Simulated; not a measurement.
An input:

```yaml
crystal:
  lattice:
    - [-1.6216095446, 1.6216095446, 1.6216095446]
    - [1.6216095446, -1.6216095446, 1.6216095446]
    - [1.6216095446, 1.6216095446, -1.6216095446]
  atoms:
    - { symbol: Ag, position: [0.0, 0.0, 0.0] }
hamiltonian:
  xc: blyp
  pseudopotentials:
    kind: paw
    paw:
      Ag: "pseudopotentials/Ag.paw"
basis:
  ecutwfc: 420
  fft_grid_basis: typed
kpoints:
  mp_grid: { grid: [14, 14, 14], shift: [0, 0, 0] }
magnetization:
  spin_polarized: false
scf:
  occupations: { method: fermi_dirac, width: 0.1 }
relax:
  max_steps: 60
  f_tol: 0.01
  cell: {}
output:
  write_density: true
  write_potential: true
  elf: true
  volumetric_format: npy
```

Output

```
Engine: dft, x86_64-unknown-linux-gnu
Pseudopotentials: kind: paw
Pseudopotential: Ag, paw, valence charge 19, recommended cutoff 420 eV (normal) 
Functional definition: BLYP
  parameter beta = 0.0042
  parameter a = 0.04918
  parameter b = 0.132
  parameter c = 0.2533
  parameter d = 0.349
  exchange = b88_x(beta = beta)
  correlation = lyp_c(a = a, b = b, c = c, d = d)
Crystal: 1 atoms, lattice volume = 17.057 Å³
Basis set: ecut = 420 eV, 321 PW (Γ), exchange–correlation on 40×40×40 points (8 copies of the dense FFT grid, shifted against one another)
Bands: 14, of which v1, the nominal top of the filled ones, is band 10 counted from 1 (9 counted from 0)
Symmetry: 48 space group operations
Space group: Im-3m (ITA 229), of the structure as read, at distance tolerance 2.6e-5 Å
k-points: 104 of 2744
Non-local potential: Ag, projectors of the file, l = 0: 3, l = 1: 2, l = 2: 2, l = 3: 1
PAW form: soft (Blöchl's): semilocal exchange-correlation on the pseudo side does not see the compensation charge
PAW frozen core: Ag, regenerated for the run's functional, and the local potential with it (the file was generated under x = pbe(κ = 0.804, μ = 0.2195149727645171), c = pbe(β = 0.06672455060314922))
PAW one-centre angular grid: Ag, 590 points (default); XC on 64 Gauss nodes
Initial density: superposition of atomic densities (neutral atoms: chi_scale 0, normalization atom), corrected by the library's trained network
Initial wavefunctions: pseudopotential atomic-orbital guess
Functional: x = b88, c = lyp
SCF iter   1: F=—  HF=-7605.640295 eV  |F-HF|=—  |Δ(HF+E_count)|=         —  Δρ=6.80e-3  dr2=6.93e-3  ethr=1.77e-3  ⟨swp⟩=4.7  Hψ=7335  notcnv=0
SCF iter   2: F=—  HF=-7605.639829 eV  |F-HF|=—  |Δ(HF+E_count)|=   4.65e-4  Δρ=3.61e-3  dr2=1.64e-3  ethr=3.65e-5  ⟨swp⟩=1.0  Hψ=2290  notcnv=0
SCF iter   3: F=—  HF=-7605.640056 eV  |F-HF|=—  |Δ(HF+E_count)|=   2.26e-4  Δρ=1.24e-3  dr2=2.26e-4  ethr=8.64e-6  ⟨swp⟩=1.0  Hψ=1434  notcnv=0
SCF iter   4: F=—  HF=-7605.640136 eV  |F-HF|=—  |Δ(HF+E_count)|=   8.00e-5  Δρ=3.07e-4  dr2=8.15e-6  ethr=1.19e-6  ⟨swp⟩=2.0  Hψ=1969  notcnv=0
SCF iter   5: F=—  HF=-7605.640132 eV  |F-HF|=—  |Δ(HF+E_count)|=   3.19e-6  Δρ=4.17e-5  dr2=1.68e-7  ethr=4.29e-8  ⟨swp⟩=2.4  Hψ=2330  notcnv=0
...
SCF iter   1: F=—  HF=-7605.725585 eV  |F-HF|=—  |Δ(HF+E_count)|=         —  Δρ=4.54e-4  dr2=2.33e-6  ethr=1.14e-8  ⟨swp⟩=3.0  Hψ=11380  notcnv=0
SCF iter   2: F=—  HF=-7605.725918 eV  |F-HF|=—  |Δ(HF+E_count)|=   3.34e-4  Δρ=2.30e-4  dr2=5.78e-7  ethr=1.14e-8  ⟨swp⟩=2.2  Hψ=2453  notcnv=0
SCF iter   3: F=—  HF=-7605.726033 eV  |F-HF|=—  |Δ(HF+E_count)|=   1.14e-4  Δρ=3.84e-5  dr2=2.25e-8  ethr=3.04e-9  ⟨swp⟩=2.3  Hψ=2223  notcnv=0
SCF iter   4: F=—  HF=-7605.726035 eV  |F-HF|=—  |Δ(HF+E_count)|=   2.72e-6  Δρ=3.11e-6  dr2=2.37e-10  ethr=1.19e-10  ⟨swp⟩=2.6  Hψ=2392  notcnv=0
SCF iter   5: F=-7605.726036 eV  HF=-7605.726036 eV  |F-HF|=3.00e-11  |Δ(HF+E_count)|=   1.91e-8  Δρ=2.40e-7  dr2=3.99e-12  ethr=1.00e-12  ⟨swp⟩=3.4  Hψ=6244  notcnv=0
SCF 5 converged in 5 iterations: F = -7605.726036 eV  dr2 = 3.99e-12
relax step   5: F+E_penalty+E_count = -7605.72603551 eV  Δ(F+E_penalty+E_count) = -5.580e-4 eV  max|allowed force component| = 0.000e0 eV/Å  Δτ_max = 0.0000 Å  P = -0.020 GPa  Ω = 19.501 Å³  stress off target by 2.04e-2 GPa  SCF on the basis re-selected at this cell (its energy is not comparable with the rows above)  (5 SCF iters)
basis re-selected at this cell: Δ(F+E_penalty+E_count) = -5.580e-4 eV, ΔP = -0.023 GPa vs the last step (what re-selecting the basis moved, of the pressure what is left beyond the Pulay correction that the steps carried, after the strain that the cell walked since its last selection, with what the two solves' SCF thresholds leave and, on support functions, any second-order correction that the steps lacked; it is no measure of the basis error at this ecutwfc). This SCF's stress stands 2.04e-2 GPa from its target on what of the cell is left free (relax.cell.stress_tol is 5.00e-2 GPa) and its largest allowed force component is 0.00e0 eV/Å (relax.f_tol is 1.00e-2 eV/Å): within both
SCF converged after 5 iterations
Free energy (F): -7605.726036 eV
Harris-Foulkes:  -7605.726036 eV  (|F-HF|=3.00e-11)
Internal energy: -7605.714220 eV  (E = F + TS)
E sigma→0 (E₀):  -7605.720128 eV
Entropy (-TS):   -0.011816 eV (-11.816 meV/atom)
Fermi energy:    15.068201 eV
--- Per-component energies (eV) ---
  E_band       = -273.427451
  E_kinetic    = 527.313619
  E_local      = -2401.191684  (includes V_loc(G=0)·N_el)
  E_nonlocal   = 78.213705
  E_hartree    = 1081.145620
  E_xc         = -182.086448
  E_vxc        = -230.738526  (∫ρ·V_xc dr)
  E_paw        = -3920.007432  (= ΣΔE_a)
  E_vpaw       = -409.316165  (= ΣTr[D̂ρ^β])
  E_aug_tail   = 0.000292  (compensation charges beyond the density's cutoff)
  E_ewald      = -2789.185592
  E_core_change = 0.083701  (= ΣΔE_core)
  E_smearing   = -0.011816  (= −TS)
  E_closure    = 0.000000  (closes the sum)
  Σ components = -7605.726036   (vs F -7605.726036, Δ=0.00e0)
--- Forces (eV/Å), atoms counted from 1 ---
  atom   1  Ag     0.00000000     0.00000000     0.00000000
  max |Σ_I F_I| component: 1.84e-30 eV/Å
--- Stress (GPa, compression-positive) ---
       -0.020375      -0.000000       0.000000
       -0.000000      -0.020375      -0.000000
        0.000000      -0.000000      -0.020375
  P = ⅓ Tr σ = -0.0204 GPa (-0.204 kbar)
--- Band table (eV; the first three rows and the last of 104) ---
  k-point 0: bands = ["-76.6964", "-40.1141", "-40.1141", "-40.1141", "8.1946", "10.4543", "10.4543", "10.4543", "11.5293", "11.5293", "32.5786", "32.5786", "32.5786", "36.4783"]
  k-point 1: bands = ["-76.6960", "-40.1191", "-40.1159", "-40.1140", "8.3463", "10.4224", "10.4619", "10.5329", "11.4953", "11.5314", "32.0486", "32.4895", "32.6429", "35.2084"]
  k-point 2: bands = ["-76.6946", "-40.1330", "-40.1211", "-40.1138", "8.7697", "10.3340", "10.4988", "10.7592", "11.4219", "11.5384", "30.1355", "31.8488", "32.8121", "33.9375"]
  k-point 103: bands = ["-76.6787", "-40.1916", "-40.1916", "-40.1916", "9.3804", "9.3804", "12.1380", "12.1380", "12.1380", "21.5118", "21.5118", "21.5118", "25.6883", "27.6933"]
--- Relaxed structure (4 steps of the walk, 4 accepted, 1 SCFs on fresh bases) ---
  F+E_penalty+E_count = -7605.72603551 eV   max|allowed force component| = 0.000e0 eV/Å   (the final SCF, on the basis selected at the relaxed cell)
  cell:  # Å, volume = 19.5009 Å³
    - [-1.6956316441115893, 1.695631644111589, 1.6956316441115893]
    - [1.6956316441115893, -1.695631644111589, 1.6956316441115893]
    - [1.6956316441115893, 1.695631644111589, -1.6956316441115893]
  atoms:
    - { symbol: Ag, position: [0.0, 0.0, 0.0] }
```

Launched by

```sh
dft run input.yaml --threads 2 --pin off --max-ram 5120MiB --backend cpu --events-out ev --progress --plain --runs-dir out
```

On 2 threads of Intel(R) Xeon(R) Platinum 8488C (Sapphire Rapids) (shared host) this took about 3.5 s of wall time and 5.5 s of CPU time.
